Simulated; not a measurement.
This input for AlB2-type ThGa2 was spoiled on purpose:

```yaml
crystal:
  lattice:
    - [4.234902079185, 0.0, 0.0]
    - [-2.117451039592, 3.667532783113, 0.0]
    - [0.0, 0.0, 4.2855029166]
  atoms:
    - { symbol: Th, position: [0.0, 0.0, 0.0] }
    - { symbol: Ga, position: [0.3333333333333, 0.6666666666667, 0.5] }
    - { symbol: Ga, position: [0.6666666666667, 0.3333333333333, 0.5] }
basis:
  ecutwfc: 500
  ecutrho_ratio: 4
kpoints:
  mp_grid: { grid: [10, 10, 8] }
hamiltonian:
  xc: r2scan
scf:
  occupations: { method: gaussian, width: 0.05 }
  max_iter: 3
output:
  forces: true
  stress: true
```

Launched as:
```sh
dft run input.yaml --threads 4 --pin off --max-ram 8192MiB --backend cpu --events-out ev --progress --plain --runs-dir out
```

Q: What is wrong with it?

A: Too few SCF iterations. Against the sound input: scf.max_iter: 3.

What the program printed:

SCF trace (energy estimate counted from the last row):
```
iteration  ΔE (eV)  density residual (eV)
        1    0.026                9.12e-2
        2   -0.005                2.44e-2
        3    0.000                8.23e-3
```

```
Error: did not converge after 3 iterations: dr2 = 8.23e-3 (threshold 1.00e-7), under the density mixer `msr1`, which `scf.mixing.algorithm: auto` chose by the deck's other keys (type `scf.mixing.algorithm: msr1` to keep it); raise `scf.max_iter`, which need not help a stalled SCF, or adjust the mixing (`scf.mixing`) or, under a smearing, its width (`scf.occupations.width`, in either direction: another width is another result); this SCF holds its density and magnetisation to the symmetry operations that it keeps, and cannot end on a state that breaks one of them: if the state sought breaks one, re-run with `crystal.symmetry.detect: false`, without `crystal.symmetry.time_reversal: true`, on a non-collinear deck whose state breaks time reversal, with `crystal.symmetry.time_reversal: false` beside it (there exact exchange or a DFT+U term alone can polarise the run; a magnetic state wants starting …
```

The run ended without convergence. Run time: 1 s on 4 threads of AMD EPYC 9R45 96-Core Processor (Zen 5) (shared host), peak memory 0.59 GiB. The run before the change (r²SCAN, 500 eV, 10×10×8 mesh) gave:

```tsv
run	P (GPa)	gap on the mesh (eV)	cell moment (μB)	largest force component (eV/Å)
sound	0.0	metal	–	0.000
```

The start was a prototype's sites filled with these elements; the Crystallography Open Database holds the compound in this structure.
